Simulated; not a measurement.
**TiSi: magnetic states**

This session on TiSi sets out to find which magnetic order is lowest.

Computed with an electronic-structure code (DFT PBE, scalar-relativistic, plane waves, PAW for the base; runs at other levels say so in their headings and inputs, unless a step's input says otherwise).

3 further runs of the same task are left out: 1 for a known fault of the program, 2 set aside as unsound or not needed.

## Step 1: The structure to begin with

It takes space group F-43m (No. 216, cubic). Conventional cell: a = 5.791 Å, b = 5.791 Å, c = 5.791 Å, α = 90.00°, β = 90.00°, γ = 90.00°. Around Ti (site symmetry -43m) lie 4 Si at 2.51 Å. Around Si (site symmetry -43m) lie 4 Ti at 2.51 Å.

Structure file:

```cif
data_structure
_symmetry_space_group_name_H-M 'F-43m'
_symmetry_Int_Tables_number 216
_cell_length_a 5.7914
_cell_length_b 5.7914
_cell_length_c 5.7914
_cell_angle_alpha 90.000
_cell_angle_beta 90.000
_cell_angle_gamma 90.000
_cell_volume 194.24
loop_
_atom_site_label
_atom_site_type_symbol
_atom_site_symmetry_multiplicity
_atom_site_Wyckoff_symbol
_atom_site_fract_x
_atom_site_fract_y
_atom_site_fract_z
_atom_site_occupancy
Ti1 Ti 4 a 0.00000 0.00000 0.00000 1
Si1 Si 4 d 0.25000 0.25000 0.75000 1
```

This cell was relaxed beforehand with the same method: volume 24.28 Å³/atom, gap on the mesh 0.16 eV.

This is a hypothetical structure, made by putting the elements on a prototype's sites.

## Step 2: Magnetic start: large parallel starting moments

input.yaml reads:

```yaml
crystal:
  lattice:
    - [0.0, 2.8956929282, 2.8956929282]
    - [2.8956929282, 0.0, 2.8956929282]
    - [2.8956929282, 2.8956929282, 0.0]
  atoms:
    - { symbol: Ti, position: [0.0, 0.0, 0.0], spin: 2.5 }
    - { symbol: Si, position: [0.25, 0.25, 0.25] }
basis:
  ecutwfc: 420
kpoints:
  mp_grid: { grid: [10, 10, 10] }
hamiltonian:
  xc: pbe
scf:
  occupations: { method: gaussian, width: 0.01 }
  lower_state_search: "off"
output:
  forces: true
  stress: true
  eigenvalues: true
  populations: true
magnetization:
  spin_polarized: true
```

Command:

```
$ dft run input.yaml --threads 1 --pin off --max-ram 2560MiB --backend cpu --events-out ev --progress --plain --runs-dir out
```

Standard output (excerpt; [...] marks lines left out):

```text
Warning: RAYON_NUM_THREADS=1 ignored (pool sized by the plan → 1); use --threads N
[...]
Pseudopotentials: kind: paw
Pseudopotential: Ti, paw, valence charge 12, recommended cutoff 420 eV (normal), Ti.paw
Pseudopotential: Si, paw, valence charge 4, recommended cutoff 420 eV (normal), Si.paw
Functional definition: PBE
[...]
Crystal: 2 atoms, lattice volume = 48.561 Å³
Basis set: ecut = 420 eV, 941 PW (Γ), exchange–correlation on 60×60×60 points (8 copies of the dense FFT grid, shifted against one another)
Bands: 14, of which v1, the nominal top of the filled ones, is band 8 counted from 1 (7 counted from 0)
Symmetry: 24 space group operations
Space group: F-43m (ITA 216), of the structure as read, at distance tolerance 3.6e-5 Å
Magnetic group: BNS 216.74 (UNI 1576), of the structure as read, at distance tolerance 3.6e-5 Å
k-points: 47 of 1000 (time reversal used)
[...]
Starting moments: Σ|m| = 2.5 μB on 1 of 2 sites
[...]
SCF iter   1: F=—  HF=-3133.636338 eV  |F-HF|=—  |Δ(HF+E_count)|=         —  Δρ=1.05e-1 (↑1.05e-1 ↓6.92e-2)  dr2=2.32e0  dr2_m=3.14e0  M=0.138 μB ∫|m|=0.608 μB  β_m=0.30  ethr=3.10e-3  ⟨swp⟩=5.9  Hψ=7858  notcnv=0
[...]
spin=Collinear: Kerker preconditioning applied to the charge; magnetization (m = ρ↑ − ρ↓) channel mixes plain (no charge-response kernel on spin).
[...]
spin-set hold released at iteration 9 (site moments contracting): the magnetisation degrees of freedom join the quasi-Newton model from the next iteration; the mixer history was flushed
[...]
SCF iter  17: F=-3134.276077 eV  HF=-3134.276077 eV  |F-HF|=1.77e-11  |Δ(HF+E_count)|=  5.74e-10  Δρ=1.72e-7 (↑1.67e-7 ↓1.72e-7)  dr2=7.32e-11  dr2_m=4.36e-12  M=0.000 μB ∫|m|=0.000 μB  ethr=5.21e-12  ⟨swp⟩=1.0  Hψ=3287  notcnv=0
WARN: the starting moments were not kept: the SCF closed with an absolute magnetisation of 2.7e-6 μB, where they sum to 2.5 μB in size (1 site). That is at most 0.1 of that sum. Measured as dr2_m measures the in/out step, that magnetisation stands 1.0e-12 eV from none, at or under the [...]
SCF converged after 17 iterations
Magnetization: 0.0000 μB (8.0000 up, 8.0000 down)
Absolute magnetization: 0.0000 μB (∫|ρ↑−ρ↓|, with the PAW one-centre terms)
Spin contamination: 0.0000 ħ² per cell (⟨S²⟩ above its minimum at these occupations)
Per-site moments (μB) at R_I (Å): [(9.754680977709101e-7, 1.0344442504193112), (-1.8452358584733187e-7, 1.0344442504193112)]
Free energy (F): -3134.276077 eV
[...]
E sigma→0 (E₀):  -3134.276077 eV
Fermi energy:    5.944609 eV
[...]
--- Forces (eV/Å), atoms counted from 1 ---
  atom   1  Ti     0.00000000    -0.00000000    -0.00000000
  atom   2  Si     0.00000000    -0.00000000    -0.00000000
[...]
--- Stress (GPa, compression-positive) ---
        0.037447      -0.000000      -0.000000
        0.000000       0.037447       0.000000
       -0.000000       0.000000       0.037447
  P = ⅓ Tr σ = 0.0374 GPa (0.374 kbar)
--- Band table (eV; the first three rows and the last of 94) ---
  k-point 0 ↑: bands = ["-51.0125", "-27.2656", "-27.2656", "-27.2656", "-1.9913", "4.9317", "4.9317", "4.9317", "6.9552", "6.9552", "11.5240", "12.0089", "12.0089", "12.0089"]
[...]
--- Löwdin populations: 2 sites ---
  site symbol       q [e]    m [muB]
     0     Ti     11.1916     0.0000
     1     Si      4.7487    -0.0000
  spilling = 0.003732 (of n_electrons = 16.000000)
```

Run time: 11 s. Hardware: 1 thread of Intel Xeon Platinum 8259CL at 2.50GHz (Skylake/Cascade Lake), shared host; peak memory 0.42 GiB.

Result: -1567.1380 eV/atom at zero smearing, pressure 0.04 GPa and a gap of 0.16 eV on the mesh. The moments have vanished. The log warns that the starting moments were lost.

## Step 3: Start: antiferromagnetic, doubled cell, propagation vector (0, 0, 1/2)

input.yaml reads:

```yaml
crystal:
  lattice:
    - [0.0, 2.8956929282, 2.8956929282]
    - [2.8956929282, 0.0, 2.8956929282]
    - [5.7913858564, 5.7913858564, 0.0]
  atoms:
    - { symbol: Ti, position: [1.0, 0.0, 0.0], spin: 1.0 }
    - { symbol: Si, position: [0.25, 0.25, 0.125] }
    - { symbol: Ti, position: [1.0, 0.0, 0.5], spin: -1.0 }
    - { symbol: Si, position: [0.25, 0.25, 0.625] }
basis:
  ecutwfc: 420
kpoints:
  mp_grid: { grid: [10, 10, 5] }
hamiltonian:
  xc: pbe
scf:
  occupations: { method: gaussian, width: 0.01 }
  lower_state_search: "off"
output:
  forces: true
  stress: true
  eigenvalues: true
  populations: true
magnetization:
  spin_polarized: true
```

Command:

```
$ dft run input.yaml --threads 1 --pin off --max-ram 2560MiB --backend cpu --events-out ev --progress --plain --runs-dir out
```

Standard output (excerpt; [...] marks lines left out):

```text
Warning: RAYON_NUM_THREADS=1 ignored (pool sized by the plan → 1); use --threads N
[...]
[... 4 set-up lines as earlier in the session ...]
[...]
Crystal: 4 atoms, lattice volume = 97.122 Å³
Basis set: ecut = 420 eV, 1901 PW (Γ), exchange–correlation on 60×60×120 points (8 copies of the dense FFT grid, shifted against one another)
Bands: 21, of which v1, the nominal top of the filled ones, is band 16 counted from 1 (15 counted from 0)
Symmetry: 6 space group operations
Space group: R3m (ITA 160), of the structure as read, at distance tolerance 4.6e-5 Å
Magnetic group: BNS 160.68 (UNI 1298), of the structure as read, at distance tolerance 4.6e-5 Å
k-points: 58 of 500 (time reversal used)
[...]
Starting moments: Σ|m| = 2 μB on 2 of 4 sites
Starting magnetic order: antiferromagnet; a translation exchanges its spin sublattices: spin-degenerate at every k-point
[...]
WARN: the starting moments were not kept: the SCF closed with an absolute magnetisation of 1.6e-5 μB, where they sum to 2 μB in size (2 sites). That is at most 0.1 of that sum. Measured as dr2_m measures the in/out step, that magnetisation stands 2.1e-11 eV from none, at or under the [...]
Spin contamination: 0.0000 ħ² per cell (⟨S²⟩ above its minimum at these occupations)
Per-site moments (μB) at R_I (Å): [(-2.945551289807974e-6, 1.0344442504193112), (8.256375125746155e-8, 1.0344442504193112), (2.9455512898079746e-6, 1.034444250419311), (-8.256375125746171e-8, 1.034444250419311)]
Free energy (F): -6268.552153 eV
[...]
E sigma→0 (E₀):  -6268.552153 eV
Fermi energy:    5.944610 eV
[...]
--- Forces (eV/Å), atoms counted from 1 ---
  atom   1  Ti    -0.00000047    -0.00000047     0.00000047
  atom   2  Si     0.00000097     0.00000097    -0.00000097
  atom   3  Ti    -0.00000047    -0.00000047     0.00000047
  atom   4  Si     0.00000097     0.00000097    -0.00000097
[...]
--- Stress (GPa, compression-positive) ---
        0.037447      -0.000003       0.000003
       -0.000003       0.037447       0.000003
        0.000003       0.000003       0.037447
  P = ⅓ Tr σ = 0.0374 GPa (0.374 kbar)
--- Band table (eV; the first three rows and the last of 116) ---
[... band rows left out ...]
[...]
--- Löwdin populations: 4 sites ---
  site symbol       q [e]    m [muB]
     0     Ti     11.1916    -0.0000
     1     Si      4.7487     0.0000
     2     Ti     11.1916     0.0000
     3     Si      4.7487    -0.0000
  spilling = 0.003732 (of n_electrons = 32.000000)
```

Wall time 23 s (1 thread of Intel Xeon Platinum 8259CL at 2.50GHz (Skylake/Cascade Lake), shared host); peak memory 0.48 GiB.

Read-out: -1567.1380 eV/atom at zero smearing, pressure 0.04 GPa and a gap of 0.16 eV on the mesh. The moments have vanished. The log warns that the starting moments were lost.

## Step 4: Which state is lowest

All runs keep the base geometry. A propagation vector, in units of the reciprocal vectors, doubles the cell. Energies are extrapolated to zero smearing. Site moments are spin moments in atom-centred spheres that scale with the neighbour distance.

| start | ends | energy above the lowest (meV/atom) | site moments (μB) | gap on the mesh (eV) | pressure (GPa) | CPU time |
| --- | --- | --- | --- | --- | --- | --- |
| no spin | non-magnetic (imposed) | 0.00 | none | 0.16 | 0.0 | 12 s |
| large parallel starting moments | non-magnetic | 0.00 | none over 0.05 | 0.16 | 0.0 | 11 s |
| antiferromagnetic, doubled cell, propagation vector (0, 0, 1/2) | non-magnetic | 0.00 | none over 0.05 | 0.16 | 0.0 | 23 s |

## Step 5: Start: no spin polarisation, with r2SCAN

input.yaml reads:

```yaml
crystal:
  lattice:
    - [0.0, 2.8956929282, 2.8956929282]
    - [2.8956929282, 0.0, 2.8956929282]
    - [2.8956929282, 2.8956929282, 0.0]
  atoms:
    - { symbol: Ti, position: [0.0, 0.0, 0.0] }
    - { symbol: Si, position: [0.25, 0.25, 0.25] }
basis:
  ecutwfc: 500
kpoints:
  mp_grid: { grid: [10, 10, 10] }
hamiltonian:
  xc: r2scan
scf:
  occupations: { method: gaussian, width: 0.01 }
  lower_state_search: "off"
output:
  forces: true
  stress: true
  eigenvalues: true
```

Command:

```
$ dft run input.yaml --threads 1 --pin off --max-ram 2560MiB --backend cpu --events-out ev --progress --plain --runs-dir out
```

Standard output (excerpt; [...] marks lines left out):

```text
Warning: RAYON_NUM_THREADS=1 ignored (pool sized by the plan → 1); use --threads N
[...]
[... 1 set-up line as earlier in the session ...]
Pseudopotential: Ti, paw, valence charge 12, recommended cutoff 500 eV (meta_gga), Ti.paw
Pseudopotential: Si, paw, valence charge 4, recommended cutoff 500 eV (meta_gga), Si.paw
Functional definition: r2SCAN
[...]
Crystal: 2 atoms, lattice volume = 48.561 Å³
Basis set: ecut = 500 eV, 1243 PW (Γ), exchange–correlation on 120×120×120 points (64 copies of the dense FFT grid, shifted against one another)
Bands: 12, of which v1, the nominal top of the filled ones, is band 8 counted from 1 (7 counted from 0)
[... 2 set-up lines as earlier in the session ...]
k-points: 47 of 1000 (time reversal used)
[...]
SCF iter   1: F=-3142.101552 eV  HF=-3142.305596 eV  |F-HF|=2.04e-1  |Δ(HF+E_count)|=         —  Δρ=1.99e-2  dr2=2.84e-1  dr2_τ=2.37e-2  ethr=1.77e-3  ⟨swp⟩=6.2  Hψ=3868  notcnv=0
[...]
SCF iter   8: F=-3142.302109 eV  HF=-3142.302109 eV  |F-HF|=6.07e-9  |Δ(HF+E_count)|=   7.47e-9  Δρ=3.19e-6  dr2=7.86e-9  dr2_τ=1.27e-10  ethr=5.93e-11  ⟨swp⟩=1.2  Hψ=1701  notcnv=0
[...]
SCF converged after 8 iterations
Free energy (F): -3142.302109 eV
[...]
E sigma→0 (E₀):  -3142.302109 eV
Fermi energy:    5.912178 eV
[...]
--- Forces (eV/Å), atoms counted from 1 ---
  atom   1  Ti     0.00000000    -0.00000000    -0.00000000
  atom   2  Si     0.00000000    -0.00000000     0.00000000
[...]
--- Stress (GPa, compression-positive) ---
        0.081053       0.000000      -0.000000
       -0.000000       0.081053       0.000000
       -0.000000       0.000000       0.081053
  P = ⅓ Tr σ = 0.0811 GPa (0.811 kbar)
--- Band table (eV; the first three rows and the last of 47) ---
  k-point 0: bands = ["-53.4173", "-28.6085", "-28.6085", "-28.6085", "-2.4160", "4.7979", "4.7979", "4.7979", "7.1910", "7.1910", "12.1852", "12.2769"]
[...]
```

Wall time 8.2 s (1 thread of Intel Xeon Platinum 8259CL at 2.50GHz (Skylake/Cascade Lake), shared host); peak memory 0.53 GiB.

Result: -1571.1511 eV/atom at zero smearing, pressure 0.08 GPa and a gap of 0.34 eV on the mesh.

## Step 6: Start: large parallel starting moments, with r2SCAN

Edit input.yaml of step 5 so:

```diff
@@ -6,3 +6,3 @@
   atoms:
-    - { symbol: Ti, position: [0.0, 0.0, 0.0] }
+    - { symbol: Ti, position: [0.0, 0.0, 0.0], spin: 2.5 }
     - { symbol: Si, position: [0.25, 0.25, 0.25] }
@@ -21 +21,8 @@
   eigenvalues: true
+  populations: true
+  write_density: true
+  write_potential: true
+  elf: true
+  volumetric_format: npy
+magnetization:
+  spin_polarized: true
```

Command:

```
$ dft run input.yaml --threads 1 --pin off --max-ram 2560MiB --backend cpu --events-out ev --progress --plain --runs-dir out
```

Standard output (excerpt; [...] marks lines left out):

```text
Warning: RAYON_NUM_THREADS=1 ignored (pool sized by the plan → 1); use --threads N
[...]
[... 4 set-up lines as earlier in the session ...]
[...]
Crystal: 2 atoms, lattice volume = 48.561 Å³
Basis set: ecut = 500 eV, 1243 PW (Γ), exchange–correlation on 120×120×120 points (64 copies of the dense FFT grid, shifted against one another)
Bands: 14, of which v1, the nominal top of the filled ones, is band 8 counted from 1 (7 counted from 0)
[... 2 set-up lines as earlier in the session ...]
Magnetic group: BNS 216.74 (UNI 1576), of the structure as read, at distance tolerance 3.6e-5 Å
k-points: 47 of 1000 (time reversal used)
[...]
Starting moments: Σ|m| = 2.5 μB on 1 of 2 sites
[...]
WARN: the starting moments were not kept: the SCF closed with an absolute magnetisation of 5.3e-6 μB, where they sum to 2.5 μB in size (1 site). That is at most 0.1 of that sum. Measured as dr2_m measures the in/out step, that magnetisation stands 2.7e-12 eV from none, at or under the [...]
Magnetization: 0.0000 μB (8.0000 up, 8.0000 down)
Absolute magnetization: 0.0000 μB (∫|ρ↑−ρ↓|, with the PAW one-centre terms)
Spin contamination: 0.0000 ħ² per cell (⟨S²⟩ above its minimum at these occupations)
Per-site moments (μB) at R_I (Å): [(-8.078511105148555e-7, 1.0344442504193112), (1.0339988412488059e-6, 1.0344442504193112)]
Free energy (F): -3142.302109 eV
[...]
E sigma→0 (E₀):  -3142.302109 eV
Fermi energy:    5.912203 eV
[...]
--- Forces (eV/Å), atoms counted from 1 ---
  atom   1  Ti     0.00000000    -0.00000000    -0.00000000
  atom   2  Si     0.00000000    -0.00000000     0.00000000
[...]
--- Stress (GPa, compression-positive) ---
        0.081098      -0.000000      -0.000000
        0.000000       0.081098       0.000000
       -0.000000       0.000000       0.081098
  P = ⅓ Tr σ = 0.0811 GPa (0.811 kbar)
--- Band table (eV; the first three rows and the last of 94) ---
  k-point 0 ↑: bands = ["-53.4172", "-28.6084", "-28.6084", "-28.6084", "-2.4160", "4.7979", "4.7979", "4.7979", "7.1910", "7.1910", "12.1852", "12.2769", "12.2769", "12.2769"]
[...]
--- Löwdin populations: 2 sites ---
  site symbol       q [e]    m [muB]
     0     Ti     11.1253    -0.0000
     1     Si      4.8147     0.0000
  spilling = 0.003751 (of n_electrons = 16.000000)
```

Run time: 43 s. Hardware: 1 thread of Intel Xeon Platinum 8259CL at 2.50GHz (Skylake/Cascade Lake), shared host; peak memory 0.56 GiB.

By site:

| atom | Löwdin electrons |
| --- | --- |
| Ti1 | 11.13 |
| Si2 | 4.81 |

Axes a, b and c in the maps are those of this run's conventional cell (a, b, c = 5.791, 5.791, 5.791 Å).

Density in a lattice plane of the grid's cell (edges 5.79 and 5.79 Å, at 0.000 of the third edge), which holds Ti.

Ten even steps from '0' (0.03 e/Å³) to '9' (10.17 e/Å³):
```
874100000000000000000147
321000000000000000000012
000000000000000000000000
000000000000000000000000
000000000000000000000000
000000000000000000000000
000000000000000000000000
000000000012321000000000
000000000147874100000000
000000000158985100000000
000000000147874100000000
000000000012321000000000
000000000000000000000000
000000000000000000000000
000000000000000000000000
000000000000000000000000
000000000000000000000000
321000000000000000000012
874100000000000000000147
985100000000000000000158
```
Columns run along the first of these edges and rows up along the second, over one cell in 24 and 20 even steps from the bottom left corner. Atoms in the plane (fractional): Ti at (0.00, 0.00), Ti at (0.50, 0.50).

ELF in the same plane.

Values, 12 rows by 12 columns:
```
0.51 0.57 0.10 0.26 0.27 0.12 0.05 0.12 0.27 0.26 0.09 0.57
0.08 0.10 0.38 0.66 0.57 0.27 0.10 0.27 0.57 0.66 0.38 0.09
0.06 0.26 0.66 0.75 0.66 0.26 0.06 0.26 0.66 0.75 0.66 0.26
0.10 0.27 0.57 0.66 0.38 0.10 0.08 0.09 0.38 0.66 0.57 0.27
0.05 0.12 0.27 0.26 0.10 0.57 0.51 0.57 0.09 0.26 0.27 0.12
0.03 0.05 0.10 0.06 0.08 0.51 0.00 0.51 0.08 0.06 0.10 0.05
0.05 0.12 0.27 0.26 0.09 0.57 0.51 0.57 0.10 0.26 0.27 0.12
0.10 0.27 0.57 0.66 0.38 0.09 0.08 0.10 0.38 0.66 0.57 0.27
0.06 0.26 0.66 0.75 0.66 0.26 0.06 0.26 0.66 0.75 0.66 0.26
0.08 0.09 0.38 0.66 0.57 0.27 0.10 0.27 0.57 0.66 0.38 0.10
0.51 0.57 0.09 0.26 0.27 0.12 0.05 0.12 0.27 0.26 0.10 0.57
0.00 0.51 0.08 0.06 0.10 0.05 0.03 0.05 0.10 0.06 0.08 0.51
```
Columns run along the first of these edges and rows up along the second, over one cell in 12 and 12 even steps from the bottom left corner. Atoms in the plane (fractional): Ti at (0.00, 0.00), Ti at (0.50, 0.50).

Both are smooth fields of the valence electrons: close to the nuclei they are not physical.

Outside the cores ELF peaks at 0.87 on the Si–Ti line, 1.0 Å from Si.

Read-out: -1571.1511 eV/atom at zero smearing, pressure 0.08 GPa and a gap of 0.34 eV on the mesh. The moments have vanished. The log warns that the starting moments were lost; that the state wasn't tested for a lower one.

## Step 7: The magnetic starts in order of energy with r2SCAN

All runs keep the base geometry. Energies are extrapolated to zero smearing. The moments by site are integrated in spheres around the atoms, sized by the neighbour distance.

| start | ends | energy above the lowest (meV/atom) | site moments (μB) | gap on the mesh (eV) | pressure (GPa) | CPU time |
| --- | --- | --- | --- | --- | --- | --- |
| no spin | non-magnetic (imposed) | 0.00 | none | 0.34 | 0.1 | 8.2 s |
| large parallel starting moments | non-magnetic | 0.00 | none over 0.05 | 0.34 | 0.1 | 43 s |

## Step 8: Results

| quantity | value |
| --- | --- |
| magnetic state | non-magnetic from all starts in the table |
| magnetic state with r2SCAN | non-magnetic from all starts in the table |

No start in the table keeps a moment. All starts in the table with r2SCAN end without moments: as far as tried, the cell is non-magnetic at this level.
